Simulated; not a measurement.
An input:

```yaml
crystal:
  lattice:
    - [2.7755667287, 0.0, 0.0]
    - [0.0, 2.7755667287, 0.0]
    - [0.0, 0.0, 2.7755667287]
  atoms:
    - { symbol: W, position: [0.0, 0.0, 0.0] }
hamiltonian:
  xc: blyp
  pseudopotentials:
    kind: paw
    paw:
      W: "pseudopotentials/W.paw"
basis:
  ecutwfc: 420
  fft_grid_basis: typed
kpoints:
  mp_grid: { grid: [13, 13, 13], shift: [0, 0, 0] }
magnetization:
  spin_polarized: false
scf:
  occupations: { method: fermi_dirac, width: 0.1 }
  lower_state_search: "off"
output:
  stress: true
  write_density: true
  write_potential: true
  elf: true
  volumetric_format: npy
```

Terminal output

```
Engine: dft, x86_64-unknown-linux-gnu
Pseudopotentials: kind: paw
Pseudopotential: W, paw, valence charge 14, recommended cutoff 420 eV (normal) 
Functional definition: BLYP
  parameter beta = 0.0042
  parameter a = 0.04918
  parameter b = 0.132
  parameter c = 0.2533
  parameter d = 0.349
  exchange = b88_x(beta = beta)
  correlation = lyp_c(a = a, b = b, c = c, d = d)
Crystal: 1 atoms, lattice volume = 21.382 Å³
Basis set: ecut = 420 eV, 437 PW (Γ), exchange–correlation on 40×40×40 points (8 copies of the dense FFT grid, shifted against one another)
Bands: 11, of which v1, the nominal top of the filled ones, is band 7 counted from 1 (6 counted from 0)
Symmetry: 48 space group operations
Space group: Pm-3m (ITA 221), of the structure as read, at distance tolerance 2.8e-5 Å
k-points: 84 of 2197
Non-local potential: W, projectors of the file, l = 0: 3, l = 1: 2, l = 2: 2, l = 3: 1
PAW form: soft (Blöchl's): semilocal exchange-correlation on the pseudo side does not see the compensation charge
PAW frozen core: W, regenerated for the run's functional, and the local potential with it (the file was generated under x = pbe(κ = 0.804, μ = 0.2195149727645171), c = pbe(β = 0.06672455060314922))
PAW one-centre angular grid: W, 590 points (default); XC on 64 Gauss nodes
Initial density: superposition of atomic densities (neutral atoms: chi_scale 0, normalization atom), corrected by the library's trained network
Initial wavefunctions: pseudopotential atomic-orbital guess
Functional: x = b88, c = lyp
SCF iter   1: F=—  HF=-10407.649635 eV  |F-HF|=—  |Δ(HF+E_count)|=         —  Δρ=7.91e-3  dr2=2.13e-2  ethr=1.77e-3  ⟨swp⟩=5.0  Hψ=5129  notcnv=0
SCF iter   2: F=—  HF=-10407.645788 eV  |F-HF|=—  |Δ(HF+E_count)|=   3.85e-3  Δρ=4.88e-3  dr2=8.09e-3  ethr=1.52e-4  ⟨swp⟩=1.0  Hψ=1596  notcnv=0
SCF iter   3: F=—  HF=-10407.643983 eV  |F-HF|=—  |Δ(HF+E_count)|=   1.81e-3  Δρ=5.14e-4  dr2=5.66e-5  ethr=5.78e-5  ⟨swp⟩=2.0  Hψ=1153  notcnv=0
SCF iter   4: F=—  HF=-10407.644016 eV  |F-HF|=—  |Δ(HF+E_count)|=   3.34e-5  Δρ=6.96e-5  dr2=4.84e-7  ethr=4.05e-7  ⟨swp⟩=2.1  Hψ=1200  notcnv=0
iter 5 did not close the SCF: its close was put off for the readings that it lacked (scf_convergence_deferred on its scf_iter line)
SCF iter   5: F=-10407.644017 eV  HF=-10407.644017 eV  |F-HF|=2.42e-9  |Δ(HF+E_count)|=   6.11e-7  Δρ=7.09e-6  dr2=5.75e-9  ethr=3.45e-9  ⟨swp⟩=2.2  Hψ=1308  notcnv=0
SCF iter   6: F=-10407.644017 eV  HF=-10407.644017 eV  |F-HF|=1.29e-10  |Δ(HF+E_count)|=  3.87e-10  Δρ=1.08e-6  dr2=2.61e-10  ethr=4.11e-11  ⟨swp⟩=5.3  Hψ=4946  notcnv=0
SCF 1 converged in 6 iterations: F = -10407.644017 eV  dr2 = 2.61e-10
SCF converged after 6 iterations
Free energy (F): -10407.644017 eV
Harris-Foulkes:  -10407.644017 eV  (|F-HF|=1.29e-10)
Internal energy: -10407.604670 eV  (E = F + TS)
E sigma→0 (E₀):  -10407.624343 eV
Entropy (-TS):   -0.039347 eV (-39.347 meV/atom)
Fermi energy:    16.281334 eV
--- Per-component energies (eV) ---
  E_band       = -164.999289
  E_kinetic    = 443.552880
  E_local      = -864.422006  (includes V_loc(G=0)·N_el)
  E_nonlocal   = 2.418434
  E_hartree    = 303.777293
  E_xc         = -260.020301
  E_vxc        = -229.744101  (∫ρ·V_xc dr)
  E_paw        = -8590.550258  (= ΣΔE_a)
  E_vpaw       = -124.358485  (= ΣTr[D̂ρ^β])
  E_aug_tail   = -0.000054  (compensation charges beyond the density's cutoff)
  E_ewald      = -1442.550664
  E_core_change = 0.190007  (= ΣΔE_core)
  E_smearing   = -0.039347  (= −TS)
  E_closure    = -0.000000  (closes the sum)
  Σ components = -10407.644017   (vs F -10407.644017, Δ=0.00e0)
--- Stress (GPa, compression-positive) ---
      -17.218386       0.000000       0.000000
        0.000000     -17.218386       0.000000
        0.000000       0.000000     -17.218386
  P = ⅓ Tr σ = -17.2184 GPa (-172.184 kbar)
--- Band table (eV; the first three rows and the last of 84) ---
  k-point 0: bands = ["-57.8567", "-21.6889", "-21.6889", "-21.6889", "8.6755", "12.6915", "12.6915", "19.9872", "19.9872", "19.9872", "29.7747"]
  k-point 1: bands = ["-57.8538", "-21.7359", "-21.6850", "-21.6850", "8.8381", "12.7310", "12.8491", "19.7541", "19.7541", "20.0039", "28.8803"]
  k-point 2: bands = ["-57.8459", "-21.8647", "-21.6743", "-21.6743", "9.2884", "12.8427", "13.3137", "19.1730", "19.1730", "20.0507", "27.1845"]
  k-point 83: bands = ["-57.7110", "-22.2766", "-22.2753", "-22.2753", "13.2307", "13.3093", "13.3093", "21.8201", "21.8201", "24.5508", "25.2516"]
```

Timing: the BLYP equation of state behind this needed 1.2 s of wall time on 2 threads of Intel Xeon Platinum 8259CL (Skylake/Cascade Lake). The host was shared, and the program was a development build.
